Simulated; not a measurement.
## PaO in the rocksalt structure

Level of theory: DFT, PBE+U (U_eff = 3 eV on Pa 5f), scalar-relativistic, collinear spin; plane waves to 420 eV with PAW datasets, 10×10×10 k-mesh, Gaussian smearing of 0.05 eV; PAW files: the program's generated set soft_2.

```
Pa O
1.0
     0.00000    2.51802    2.51802
     2.51802    0.00000    2.51802
     2.51802    2.51802    0.00000
Pa O
1 1
Cartesian
  2.5180 2.5180 2.5180
  0.0000 0.0000 0.0000
```

The start was a prototype's sites filled with these elements; the Crystallography Open Database holds the compound in this structure.

Magnetic state: ferromagnetic, site spin moments Pa 0.87 μB.

Cell and atoms are those of this level's equilibrium.

The cell has space group Fm-3m (read at 0.01 Å). In it the stress is 2.80, -5.79, 2.80, 0.00, 0.00, 0.00 GPa, so the shape isn't fully relaxed, and the largest force component 0.000 eV/Å. Each change below starts from this cell, without further relaxation. Stress is in GPa, positive in compression, in the order xx, yy, zz, yz, xz, xy; energies are counted from the cell above and are free energies with the smearing's entropy, which match forces and stress in a metal.

Question: What happens when atom 2 (O) is moved by 0.20 Å along y?

Answer: The energy changes by 88.6 meV per cell, and the force on it along the shift is -0.921 eV/Å (−F/u = 4.61 eV/Å²). Stress: 4.15, -0.95, 4.15, 0.00, 0.00, 0.00. Spin moments: Pa 0.80 μB.
```tsv
atom	Fx (eV/Å)	Fy	Fz
Pa1	0.000	0.921	0.000
O2	0.000	-0.921	0.000
```
In a harmonic crystal the energy would rise by −½F·u = ½ × 4.61 × 0.20² eV = 92.1 meV, close to the run's value; the rest is anharmonic or numerical.

Question: What stress follows from an engineering strain of 3 % in zz, atoms carried along?

Answer: 0.38, -7.45, -5.03, 0.00, 0.00, 0.00 GPa; the energy changes by 7.5 meV per cell.
The change of the stress over the strain gives a clamped-atom stiffness of about 261 GPa for this component, a secant value that lies under the elastic constant in tension and over it in compression, by several per cent for each per cent of strain.
In a harmonic crystal the energy would rise by V(½Cε² − σ₀ε), with σ₀ the stress of the unstrained cell, = 6.6 meV, close to the run's value; the rest has the sign of the anharmonic part, which a secant stiffness overstates.

Open d and f shells can converge to several self-consistent states; this is the one that the run reached. These numbers lack spin–orbit coupling. The order of the orbitals lowers the symmetry, along an axis that is one of several equivalent ones. Site moments are of spin, integrated over atomic spheres. Outside insulating oxides and halides a U of this size tends to overlocalise the f electrons and swell the cell by several per cent or more; the magnetism that it makes in a metal isn't a prediction either. The relaxed cell is 7 % larger in volume than the cell of this structure in the Crystallography Open Database (14.91 Å³/atom, 1975).

Run times: 3 timed runs behind this (inputs of 2 atoms) took 14 to 25 s of wall time each, on 2 threads (processor not recorded). The program was a development build.
